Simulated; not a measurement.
Space group I4/mmm (No. 139). a = 5.975 Å, b = 5.975 Å, c = 11.933 Å, α = 90.00°, β = 90.00°, γ = 90.00°
| atom | site | symmetry | x | y | z |
| --- | --- | --- | --- | --- | --- |
| Sn | 2b | 4/mmm | 0.5000 | 0.5000 | 0.0000 |
| Sn | 4d | -4m2 | 0.0000 | 0.5000 | 0.2500 |
| Ge | 2a | 4/mmm | 0.0000 | 0.0000 | 0.0000 |
| Se | 4e | 4mm | 0.5000 | 0.5000 | 0.2589 |
| Se | 4c | mmm. | 0.0000 | 0.5000 | 0.0000 |

Equation of state of this Sn3GeSe4 structure (not necessarily the ground state), with shape and atoms relaxed at each volume where symmetry leaves them free. These are results of DFT PBE, scalar-relativistic, plane waves, PAW, not measurements.

Plane waves to 420 eV, a k mesh through Γ of 10×10×10 on the computed 8-atom cell and Gaussian smearing (0.10 eV); no spin polarisation.

```tsv
V (Å³/atom)	E − E(largest V) (meV/atom)	P (GPa)	gap on mesh (eV)
23.429	39.86	8.40	0.06
24.228	4.68	5.77	0.07
25.027	-18.37	3.53	0.10
25.826	-31.09	1.62	0.12
26.624	-35.03	0.00	0.00
27.423	-31.49	-1.39	0.00
28.222	-21.58	-2.57	0.00
29.287	0.00	-3.88	0.00
```

Task: Fit a third-order Birch–Murnaghan equation, E = E0 + (9V0B0/16)·[(x − 1)³B0' + (x − 1)²(6 − 4x)] with x = (V0/V)^(2/3), to E(V).

Result: V0 = 26.62 Å³/atom, B0 = 50 GPa, B0' = 4.3.

Another cell of Sn3GeSe4 relaxed alike, in Pm, lies 15 meV/atom lower, so this cell isn't the stable form at this level.

The cell was found from a structure generator's guess, not taken from experiment.

Of two of the runs behind this (PBE cell relaxation; inputs of 8 atoms), the shorter took 2 min of wall time and the longer 6 min, on one thread of Intel Xeon 6975P-C (Granite Rapids). Launch command: `dft run input.yaml --threads 1 --pin off --max-ram 2560MiB --backend cpu --events-out ev --progress --plain --runs-dir out`. The hosts were shared with other jobs. The program was a development build.
